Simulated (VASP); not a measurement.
Runs of VASP 6.6.1 on Cu5C2. The cell holds a slab with vacuum, 7 atoms: a = 2.556 Å, b = 2.556 Å, c = 23.948 Å, α = 90.00°, β = 90.00°, γ = 120.00°. The cell was built by a generator and needn't be a form met in nature.

```tsv
level	potentials or basis	gap on the mesh (eV)	largest force (eV/Å)
PBE+TS	VASP PAW PBE potentials, release 64 (Cu, C)	none	0.46
LDA	VASP PAW LDA potentials, release 64 (Cu, C)	none	(a)
PBE+D3(BJ)	VASP PAW PBE potentials, release 64 (Cu, C)	none	(b)
PBE	VASP PAW PBE potentials, release 64 (Cu, C)	none	0.28
PBE+D4	VASP PAW PBE potentials, release 64 (Cu, C)	none	0.34
```

Alike in all rows: task single point; no spin polarisation; cell as given; k mesh 12 × 12 × 1; cutoff (eV) 520; smearing fermi-dirac 0.05 eV.

Q: Fill in the values left out.

A: (a) 0.52; (b) 0.44.

Caveats: atom-pairwise D2, TS and ULG terms overbind metals (some runs).

A gap of «none» marks a metal or a gap under the smearing width.

Cost: 5 timed runs behind this (inputs of 7 atoms) needed 1.8 to 3.1 min of wall time each (median 2.2 min), on one MPI rank of Intel Xeon 6975P-C (Granite Rapids). The hosts were shared, so the times are rough.
